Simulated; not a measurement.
# ZrSiS: single point

Computed with an electronic-structure code (DFT PBEsol, scalar-relativistic, plane waves, PAW, unless a step's input says otherwise).

### Step 1. The starting structure

The structure is tetragonal, space group P4/nmm (No. 129). Conventional cell: a = 3.544 Å, b = 3.544 Å, c = 8.055 Å, α = 90.00°, β = 90.00°, γ = 90.00°. Zr (site symmetry 4mm) is surrounded by 5 S at 2.65 to 2.82 Å and 4 Si at 2.82 Å. Si (site symmetry -4m2) has 4 Si at 2.51 Å and 4 Zr at 2.82 Å as nearest neighbours. S (site symmetry 4mm) has 5 Zr at 2.65 to 2.82 Å as nearest neighbours.

As a file:

```cif
data_structure
_symmetry_space_group_name_H-M 'P4/nmm:1'
_symmetry_Int_Tables_number 129
_cell_length_a 3.5440
_cell_length_b 3.5440
_cell_length_c 8.0550
_cell_angle_alpha 90.000
_cell_angle_beta 90.000
_cell_angle_gamma 90.000
_cell_volume 101.17
loop_
_atom_site_label
_atom_site_type_symbol
_atom_site_symmetry_multiplicity
_atom_site_Wyckoff_symbol
_atom_site_fract_x
_atom_site_fract_y
_atom_site_fract_z
_atom_site_occupancy
Zr1 Zr 2 c 0.00000 0.50000 0.27250 1
Si1 Si 2 a 0.00000 0.00000 0.00000 1
S1 S 2 c 0.00000 0.50000 0.62200 1
```

The structure comes from the Crystallography Open Database.

### Step 2. Single point: ZrSiS, no spin

input.yaml reads:

```yaml
crystal:
  lattice:
    - [3.544, 0.0, 0.0]
    - [0.0, 3.544, 0.0]
    - [0.0, 0.0, 8.055]
  atoms:
    - { symbol: Zr, position: [0.0, 0.5, 0.2725] }
    - { symbol: Zr, position: [0.5, 0.0, 0.7275] }
    - { symbol: Si, position: [0.0, 0.0, 0.0] }
    - { symbol: Si, position: [0.5, 0.5, 0.0] }
    - { symbol: S, position: [0.0, 0.5, 0.622] }
    - { symbol: S, position: [0.5, 0.0, 0.378] }
scf:
  occupations: { method: gaussian, width: 0.03 }
output:
  eigenstates: { nscf_kmesh: { grid: [40, 40, 12] } }
hamiltonian:
  xc: pbesol
kpoints:
  mp_grid: { grid: [16, 16, 8] }
```

Started as:

```bash
$ dft run input.yaml --threads 4 --pin off --max-ram 12288MiB --backend cpu --events-out ev --progress --plain --runs-dir out
```

Q: Estimate wall time and peak memory on 4 threads of Arm Neoverse N1, shared host.

About 85 s, with a peak of 2.1 GiB.
